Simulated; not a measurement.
Theory: DFT PBE, scalar-relativistic, plane waves, PAW. Settings: cutoff 420 eV, Γ-centred meshes spaced at most about 0.3 Å⁻¹, and about 0.25 Å⁻¹ or finer for metals (2π included), Gaussian smearing. No spin polarisation.

These are static total energies at zero pressure.

Compare these two cells of MgZr₂N₂, each relaxed at this level.

A.

```
CELL_PARAMETERS angstrom
-1.61923 1.61923 6.67357
1.61923 -1.61923 6.67357
1.61923 1.61923 -6.67357
ATOMIC_POSITIONS crystal
Mg 0.50000 0.50000 0.00000
Zr 0.16770 0.16770 0.00000
Zr 0.83230 0.83230 0.00000
N 0.66550 0.66550 0.00000
N 0.33450 0.33450 0.00000
```

B.

```
CELL_PARAMETERS angstrom
1.55602 -7.73345 0.00000
1.55602 7.73345 0.00000
0.00000 0.00000 3.18045
ATOMIC_POSITIONS crystal
Mg 0.00000 0.00000 0.00000
Zr 0.64985 0.35015 0.50000
Zr 0.35015 0.64985 0.50000
N 0.85496 0.14503 0.00000
N 0.14503 0.85496 0.00000
```

Question: Which is lower in energy, and by how much?

Answer: A is lower, by 0.30 eV/atom. A has space group I4/mmm (No. 139), 14.0 Å³/atom and no gap on its mesh; B has space group Cmmm (No. 65), 15.3 Å³/atom and no gap. Counting N atoms around Mg and Zr (those within 1.25 times the shortest such distance or 1.15 times the sum of covalent radii, 1.27 where that leaves under three), A has Mg 2, Zr 5 and B has Mg 2, Zr 4. The denser one is the lower, and pressure would at first widen the difference. In A, Mg is surrounded by 2 N at 2.21 Å and 8 Zr at 3.20 Å; around Zr lie 5 N at 2.23–2.29 Å, 8 Zr at 3.17–3.24 Å and 4 Mg at 3.20 Å; N has 1 Mg at 2.21 Å and 5 Zr at 2.23–2.29 Å. In B, Mg is surrounded by 2 N at 2.24 Å, 4 Mg at 3.11–3.18 Å and 8 Zr at 3.21 Å; Zr has 4 N at 2.23 Å, 4 Zr at 3.11–3.18 Å and 4 Mg at 3.21 Å; around N lie 4 Zr at 2.23 Å and 1 Mg at 2.24 Å. Both come from invented guesses.

Cells relaxed within their symmetry can be saddle points.
